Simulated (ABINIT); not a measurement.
TePd:

```
Pd Te
1.0
     0.00000    3.31060    3.31060
     3.31060    0.00000    3.31060
     3.31060    3.31060    0.00000
Pd Te
1 1
Direct
  0.00000 0.00000 0.00000
  0.25000 0.25000 0.25000
```

Measurements of this composition are mostly on another form, of space group No. 194.

```yaml
Program: ABINIT 10.8.3 (patched build)
Task: single point
Functional: PBE
Potentials_or_basis: JTH PAW PBE v2.0
Cutoff: 599 eV
k_mesh: 7 × 7 × 7
Occupations: fermi-dirac, width 0.05 eV
Spin: no spin polarisation
```

On this cell: pressure -8.7 GPa; largest force zero by symmetry; band gap on the k mesh none (metal or under the smearing width).

The same run follows on a disturbed copy (atoms moved at random, drawn with an rms of 0.05 Å):

```xyz
2
Lattice="0.0000 3.3106 3.3106 3.3106 0.0000 3.3106 3.3106 3.3106 0.0000" Properties=species:S:1:pos:R:3 pbc="T T T"
Pd    0.0035    0.0118    0.0065
Te    1.6795    1.6814    1.6092
```

**Question.** What changes?

**Answer.** The energy (extrapolated to zero smearing) moves by +1.3 meV/atom; pressure -8.7 GPa; largest force 0.099 eV/Å; band gap on the k mesh none (metal or under the smearing width).

Forces in eV/Å, atoms in the order of the input:
```
Pd   0.038  0.030 -0.086
Te  -0.038 -0.030  0.086
```

Run times: of two timed runs behind this (PBE single point; inputs of 2 atoms), the shorter needed 39 s of wall time and the longer 5.9 min, on one thread of Arm Neoverse V2. Launch command: `abinit run.abi > log 2>&1`. The hosts were shared with other jobs, which can slow a run.
